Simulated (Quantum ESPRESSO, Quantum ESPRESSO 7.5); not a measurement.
**Nb(100), 5 layers against a metal electrode, stepped through the charge of the slab**

Aim: how the results for Nb(100), 5 layers against a metal electrode change with the charge of the slab.

Calculated with Quantum ESPRESSO 7.5; plane-wave DFT, PBE, GBRV ultrasoft pseudopotentials.

## (1) The starting structure

The structure is cubic, space group Im-3m (No. 229). The conventional cell has a = 3.300 Å, b = 3.300 Å, c = 3.300 Å, α = 90.00°, β = 90.00°, γ = 90.00°. Nearest to Nb lie 8 Nb at 2.86 Å.

Set-up: The slab is relaxed neutral, then held. ESM with bc3: vacuum below and a metal electrode about 6 Å above the top atoms. Cold smearing of 0.02 Ry. Charges are set per cell from the starting area. The slabs take the lattice constants of the bulk relaxed by the same program.

Members 2, 3, 4.5, 6, 7 and 8 took the same steps and show in the table alone.

## (2) Variable-cell relaxation of the reference

The bulk crystal is relaxed in cell and atoms; the members are built on its lattice constants.

Input file ref.vc.in:

```
&control
  prefix = 'ref.vc'
  outdir = './out'
  pseudo_dir = './pseudo'
  nstep = 40
  forc_conv_thr = 0.0003
  calculation = 'vc-relax'
/
&system
  ibrav = 0
  nat = 1
  ntyp = 1
  ecutwfc = 50
  ecutrho = 250
  occupations = 'smearing'
  smearing = 'mv'
  degauss = 0.02
/
&electrons
  conv_thr = 1e-09
  mixing_beta = 0.4
  electron_maxstep = 120
/
&ions
/
&cell
  press_conv_thr = 0.3
/
ATOMIC_SPECIES
  Nb  92.9064  nb_pbe_v1.uspp.F.UPF
CELL_PARAMETERS angstrom
  -1.65000000000000 1.65000000000000 1.65000000000000
  1.65000000000000 -1.65000000000000 1.65000000000000
  1.65000000000000 1.65000000000000 -1.65000000000000
ATOMIC_POSITIONS crystal
  Nb  0.000000000000 0.000000000000 0.000000000000
K_POINTS automatic
  17 17 17 0 0 0
```

Launch:

```
$ OMP_NUM_THREADS=1 mpirun -n 4 pw.x -nk 4 -in ref.vc.in > ref.vc.out
```

Log:

```text
Program PWSCF v.7.5 starts
[citation notice left out]

     Parallel version (MPI & OpenMP), running on       4 processor cores
     Number of MPI processes:                 4
     Threads/MPI process:                     1

     MPI processes distributed on     1 nodes
[...]
Current dimensions of program PWSCF are:
     Max number of different atomic species (ntypx) = 10
     Max number of k-points (npk) =  40000
     Max angular momentum in pseudopotentials (lmaxx) =  4
     Message from routine setup:
     using ibrav=0 with symmetry is DISCOURAGED, use correct ibrav instead

     K-points division:     npool     =       4
     Subspace diagonalization in iterative solution of the eigenvalue problem:
     a serial algorithm will be used

     G-vector sticks info
     --------------------
     sticks:   dense  smooth     PW     G-vecs:    dense   smooth      PW
     Sum         553     437    151                 8151     5775    1157

     Using Slab Decomposition

     bravais-lattice index     =            0
     lattice parameter (alat)  =       5.4006  a.u.
     unit-cell volume          =     121.2574 (a.u.)^3
     number of atoms/cell      =            1
     number of atomic types    =            1
     number of electrons       =        13.00
     number of Kohn-Sham states=           11
     kinetic-energy cutoff     =      50.0000  Ry
     charge density cutoff     =     250.0000  Ry
     scf convergence threshold =      1.0E-09
     mixing beta               =       0.4000
     number of iterations used =            8  plain     mixing
     energy convergence thresh.=      1.0E-04
     force convergence thresh. =      3.0E-04
     press convergence thresh. =      3.0E-01
     Exchange-correlation= SLA  PW   PBE  PBE
                           (   1   4   3   4   0   0   0)
     nstep                     =           40

     celldm(1)=   5.400618  celldm(2)=   0.000000  celldm(3)=   0.000000
     celldm(4)=   0.000000  celldm(5)=   0.000000  celldm(6)=   0.000000

     crystal axes: (cart. coord. in units of alat)
               a(1) = (  -0.577350   0.577350   0.577350 )
               a(2) = (   0.577350  -0.577350   0.577350 )
               a(3) = (   0.577350   0.577350  -0.577350 )

     reciprocal axes: (cart. coord. in units 2 pi/alat)
               b(1) = ( -0.000000  0.866025  0.866025 )
               b(2) = (  0.866025 -0.000000  0.866025 )
               b(3) = (  0.866025  0.866025  0.000000 )

     PseudoPot. # 1 for Nb read from file:
     ./pseudo/nb_pbe_v1.uspp.F.UPF
     Pseudo is Ultrasoft + core correction, Zval = 13.0
     Generated by new atomic code, or converted to UPF format
     Using radial grid of  887 points,  6 beta functions with:
                l(1) =   0
                l(2) =   0
                l(3) =   1
                l(4) =   1
                l(5) =   2
                l(6) =   2
     Q(r) pseudized with  6 coefficients,  rinner =    1.000   1.000   1.000
                                                       1.000   1.000

     atomic species   valence    mass     pseudopotential
     Nb               13.00    92.90640     Nb( 1.00)

     48 Sym. Ops., with inversion, found

   Cartesian axes

     site n.     atom                  positions (alat units)
         1        Nb     tau(   1) = (   0.0000000   0.0000000   0.0000000  )

     number of k points=   165  Marzari-Vanderbilt smearing, width (Ry)=  0.0200

     Number of k-points >= 100: set verbosity='high' to print them.

     Dense  grid:     8151 G-vectors     FFT dimensions: (  27,  27,  27)

     Smooth grid:     5775 G-vectors     FFT dimensions: (  25,  25,  25)

     Estimated max dynamical RAM per process >      18.98 MB

     Estimated total dynamical RAM >      69.95 MB

     Check: negative core charge=   -0.000003

     Initial potential from superposition of free atoms

     starting charge      12.9973, renormalised to      13.0000
     Starting wfcs are   13 randomized atomic wfcs

     total cpu time spent up to now is        0.6 secs

     per-process dynamical memory:    17.9 Mb

     Self-consistent Calculation

     iteration #  1     ecut=    50.00 Ry     beta= 0.40
     Davidson diagonalization with overlap
     ethr =  1.00E-02,  avg # of iterations =  3.4

     Threshold (ethr) on eigenvalues was too large:
     Diagonalizing with lowered threshold

     Davidson diagonalization with overlap
     ethr =  6.70E-04,  avg # of iterations =  1.2

     total cpu time spent up to now is        1.2 secs

     total energy              =    -117.92794500 Ry
     estimated scf accuracy    <       0.08905257 Ry

     iteration #  2     ecut=    50.00 Ry     beta= 0.40
[...]
total energy              =    -117.93084270 Ry
     estimated scf accuracy    <       0.01143012 Ry

     iteration #  3     ecut=    50.00 Ry     beta= 0.40
[...]
total energy              =    -117.93282368 Ry
     estimated scf accuracy    <       0.00064199 Ry

     iteration #  4     ecut=    50.00 Ry     beta= 0.40
[...]
total energy              =    -117.93287442 Ry
     estimated scf accuracy    <       0.00007333 Ry

     iteration #  5     ecut=    50.00 Ry     beta= 0.40
[...]
total energy              =    -117.93289261 Ry
     estimated scf accuracy    <       0.00001316 Ry

     iteration #  6     ecut=    50.00 Ry     beta= 0.40
[...]
total energy              =    -117.93289446 Ry
     estimated scf accuracy    <       0.00000002 Ry

     iteration #  7     ecut=    50.00 Ry     beta= 0.40
[...]
total energy              =    -117.93289448 Ry
     estimated scf accuracy    <       0.00000002 Ry

     iteration #  8     ecut=    50.00 Ry     beta= 0.40
[...]
total energy              =    -117.93289448 Ry
     estimated scf accuracy    <          2.5E-09 Ry

     iteration #  9     ecut=    50.00 Ry     beta= 0.40
[...]
End of self-consistent calculation

     Number of k-points >= 100: set verbosity='high' to print the bands.

     the Fermi energy is    18.0245 ev

!    total energy              =    -117.93289448 Ry
     estimated scf accuracy    <          7.0E-10 Ry
     smearing contrib. (-TS)   =       0.00013423 Ry
[...]
total cpu time spent up to now is        5.7 secs

     total energy              =    -117.93292231 Ry
     estimated scf accuracy    <       0.00000005 Ry

[...]
iteration #  4     ecut=    50.00 Ry     beta= 0.40
[...]
End of self-consistent calculation

     Number of k-points >= 100: set verbosity='high' to print the bands.

     the Fermi energy is    17.8941 ev

!    total energy              =    -117.93292232 Ry
     estimated scf accuracy    <          1.1E-12 Ry
     smearing contrib. (-TS)   =       0.00012056 Ry
     internal energy E=F+TS    =    -117.93304288 Ry

     The total energy is F=E-TS. E is the sum of the following terms:
     one-electron contribution =     -16.05031490 Ry
     hartree contribution      =      14.97716451 Ry
     xc contribution           =     -18.44133383 Ry
     ewald contribution        =     -98.41855867 Ry

     convergence has been achieved in   4 iterations

     Forces acting on atoms (cartesian axes, Ry/au):

     atom    1 type  1   force =     0.00000000    0.00000000    0.00000000

     Total force =     0.000000     Total SCF correction =     0.000000

     Computing stress (Cartesian axis) and pressure

          total   stress  (Ry/bohr**3)                   (kbar)     P=        0.05
   0.00000031  -0.00000000  -0.00000000            0.05       -0.00       -0.00
  -0.00000000   0.00000031  -0.00000000           -0.00        0.05       -0.00
  -0.00000000  -0.00000000   0.00000031           -0.00       -0.00        0.05

     Energy error            =      3.8E-07 Ry
     Gradient error          =      0.0E+00 Ry/Bohr
     Cell gradient error     =      4.5E-02 kbar

     bfgs converged in   3 scf cycles and   2 bfgs steps
     (criteria: energy <  1.0E-04 Ry, force <  3.0E-04 Ry/Bohr, cell <  3.0E-01 kbar)

     End of BFGS Geometry Optimization

     Final enthalpy           =    -117.9329223182 Ry

     File ./out/ref.vc.bfgs deleted, as requested
Begin final coordinates
     new unit-cell volume =    122.01939 a.u.^3 (    18.08141 Ang^3 )
     density =      8.53223 g/cm^3

CELL_PARAMETERS (angstrom)
  -1.653448822   1.653448822   1.653448822
   1.653448822  -1.653448822   1.653448822
   1.653448822   1.653448822  -1.653448822

ATOMIC_POSITIONS (crystal)
Nb               0.0000000000        0.0000000000        0.0000000000
End final coordinates

[...]
Final scf calculation at the relaxed structure.
     The G-vectors are recalculated for the final unit cell
     Results may differ from those at the preceding step.

     G-vector sticks info
     --------------------
     sticks:   dense  smooth     PW     G-vecs:    dense   smooth      PW
     Sum         553     437    151                 8151     5775    1157

     Using Slab Decomposition

     bravais-lattice index     =            0
     lattice parameter (alat)  =       5.4006  a.u.
     unit-cell volume          =     122.0194 (a.u.)^3
     number of atoms/cell      =            1
     number of atomic types    =            1
     number of electrons       =        13.00
     number of Kohn-Sham states=           11
     kinetic-energy cutoff     =      50.0000  Ry
     charge density cutoff     =     250.0000  Ry
     scf convergence threshold =      1.0E-11
     mixing beta               =       0.4000
     number of iterations used =            8  plain     mixing
     press convergence thresh. =      3.0E-01
     Exchange-correlation= SLA  PW   PBE  PBE
                           (   1   4   3   4   0   0   0)

     celldm(1)=   5.400618  celldm(2)=   0.000000  celldm(3)=   0.000000
     celldm(4)=   0.000000  celldm(5)=   0.000000  celldm(6)=   0.000000

     crystal axes: (cart. coord. in units of alat)
               a(1) = (  -0.578557   0.578557   0.578557 )
               a(2) = (   0.578557  -0.578557   0.578557 )
               a(3) = (   0.578557   0.578557  -0.578557 )

     reciprocal axes: (cart. coord. in units 2 pi/alat)
               b(1) = ( -0.000000  0.864219  0.864219 )
               b(2) = (  0.864219 -0.000000  0.864219 )
               b(3) = (  0.864219  0.864219  0.000000 )

     PseudoPot. # 1 for Nb read from file:
     ./pseudo/nb_pbe_v1.uspp.F.UPF
     Pseudo is Ultrasoft + core correction, Zval = 13.0
     Generated by new atomic code, or converted to UPF format
     Using radial grid of  887 points,  6 beta functions with:
                l(1) =   0
                l(2) =   0
                l(3) =   1
                l(4) =   1
                l(5) =   2
                l(6) =   2
     Q(r) pseudized with  6 coefficients,  rinner =    1.000   1.000   1.000
                                                       1.000   1.000

     atomic species   valence    mass     pseudopotential
     Nb               13.00    92.90640     Nb( 1.00)

     48 Sym. Ops., with inversion, found

   Cartesian axes

     site n.     atom                  positions (alat units)
         1        Nb     tau(   1) = (   0.0000000   0.0000000   0.0000000  )

     number of k points=   165  Marzari-Vanderbilt smearing, width (Ry)=  0.0200

     Number of k-points >= 100: set verbosity='high' to print them.

     Dense  grid:     8151 G-vectors     FFT dimensions: (  27,  27,  27)

     Smooth grid:     5775 G-vectors     FFT dimensions: (  25,  25,  25)

     Estimated max dynamical RAM per process >      19.08 MB

     Estimated total dynamical RAM >      70.35 MB

     Check: negative core charge=   -0.000003

     Initial potential from superposition of free atoms

     starting charge      12.9973, renormalised to      13.0000
     Starting wfcs are   13 randomized atomic wfcs

     total cpu time spent up to now is        6.9 secs

     per-process dynamical memory:    26.5 Mb

     Self-consistent Calculation

     iteration #  1     ecut=    50.00 Ry     beta= 0.40
     Davidson diagonalization with overlap
     c_bands:  1 eigenvalues not converged
     c_bands:  1 eigenvalues not converged
     ethr =  1.00E-06,  avg # of iterations = 13.3

     total cpu time spent up to now is        7.8 secs

     total energy              =    -117.92745892 Ry
     estimated scf accuracy    <       0.09159524 Ry

[...]
iteration # 11     ecut=    50.00 Ry     beta= 0.40
[...]
End of self-consistent calculation

     Number of k-points >= 100: set verbosity='high' to print the bands.

     the Fermi energy is    17.8941 ev

!    total energy              =    -117.93293196 Ry
     estimated scf accuracy    <          2.2E-13 Ry
     smearing contrib. (-TS)   =       0.00012058 Ry
     internal energy E=F+TS    =    -117.93305253 Ry

     The total energy is F=E-TS. E is the sum of the following terms:
     one-electron contribution =     -16.05032167 Ry
     hartree contribution      =      14.97716911 Ry
     xc contribution           =     -18.44134130 Ry
     ewald contribution        =     -98.41855867 Ry

     convergence has been achieved in  11 iterations

     Forces acting on atoms (cartesian axes, Ry/au):

     atom    1 type  1   force =     0.00000000    0.00000000    0.00000000

     Total force =     0.000000     Total SCF correction =     0.000000

     Computing stress (Cartesian axis) and pressure

          total   stress  (Ry/bohr**3)                   (kbar)     P=        0.12
   0.00000083  -0.00000000  -0.00000000            0.12       -0.00       -0.00
  -0.00000000   0.00000083  -0.00000000           -0.00        0.12       -0.00
  -0.00000000  -0.00000000   0.00000083           -0.00       -0.00        0.12

[...]
=------------------------------------------------------------------------------=
   JOB DONE.
=------------------------------------------------------------------------------=
```

Run time: 12 s. Hardware: 4 MPI ranks of Intel Xeon Platinum 8488C (Sapphire Rapids), shared host; peak memory 0.27 GiB; 45 s of CPU time.

Relaxation path:

```tsv
step	energy less that of the first step (eV)	largest force (eV/Å)	volume (Å³)
1	0.0000	0.0000	17.97
2	-0.0004	0.0000	18.07
3	-0.0004	0.0000	18.08
4	-0.0005	0.0000	18.08
```

```tsv
conventional cell, symmetrised	before	after	change
a (Å)	3.300	3.307	+0.2 %
b (Å)	3.300	3.307	+0.2 %
c (Å)	3.300	3.307	+0.2 %
volume (Å³/atom)	17.97	18.08	+0.6 %
```

Final coordinates:

```cif
data_structure
_symmetry_space_group_name_H-M 'P 1'
_symmetry_Int_Tables_number 1
_cell_length_a 2.8639
_cell_length_b 2.8639
_cell_length_c 2.8639
_cell_angle_alpha 109.471
_cell_angle_beta 109.471
_cell_angle_gamma 109.471
_cell_volume 18.08
loop_
_atom_site_label
_atom_site_type_symbol
_atom_site_fract_x
_atom_site_fract_y
_atom_site_fract_z
_atom_site_occupancy
Nb1 Nb 0.00000 0.00000 0.00000 1
```

 The last row is no step: it is a fresh SCF in the final cell with a new plane-wave basis, -0 meV from the row before.

This step gave:

* free energy: -1604.5593 eV
* Fermi energy: 17.89 eV

(Continued in part 2 of 4.)

[Logs are printed without paths, hosts, clocks, repeated set-up lines and the standing remarks that a program may print on its own settings, such as how far it seeks lower states.]

[Hosts, paths, dates, database ids (printed as entryN), source tags and the programs' standing remarks are cut or masked in the printed files.]

[Maps of the electrostatic potential energy from the unnamed code leave out the sawtooth potential of an applied field or a dipole correction, so their vacuum need not be flat; planar profiles and work functions include it.]
